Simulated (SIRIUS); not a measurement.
Runs of SIRIUS 7.10.0 on AlCl. The structure is cubic, space group Fm-3m (No. 225). The conventional cell has a = 5.697 Å, b = 5.697 Å, c = 5.697 Å, α = 90.00°, β = 90.00°, γ = 90.00°. Around Al (site symmetry m-3m) lie 6 Cl at 2.85 Å. Cl (site symmetry m-3m) has 6 Al at 2.85 Å as nearest neighbours. The cell was built by a generator and needn't be a form met in nature.

```tsv
level	gap on the mesh (eV)	pressure (GPa)
LDA	(b)	(a)
AM05	0.63	3.9
SOGGA	0.73	2.4
PBEsol	0.70	3.4
revPBE	0.44	6.6
```

Alike in all rows: task single point; potentials or basis PseudoDojo 0.4.1 PBE standard (scalar relativistic); no spin polarisation; cell as given; k mesh 8 × 8 × 8; cutoff (eV) 807; smearing fermi-dirac 0.05 eV.

Task: Estimate the missing entries.

Result: (a) 2.7; (b) 0.72.

Caveats: the potentials were made for another functional, which shifts forces and pressure.

A k mesh can miss the band edges.

Runs at the PBE level aren't shown here.

Time and hardware: 5 timed runs behind this (inputs of 2 atoms) needed 15 to 16 s of wall time each (median 16 s), on one thread of Arm Neoverse V2. Among them: PBEsol single point, 15 s; LDA single point, 16 s. Each time covers all that its run computed. The hosts were shared with other jobs, which can slow a run.
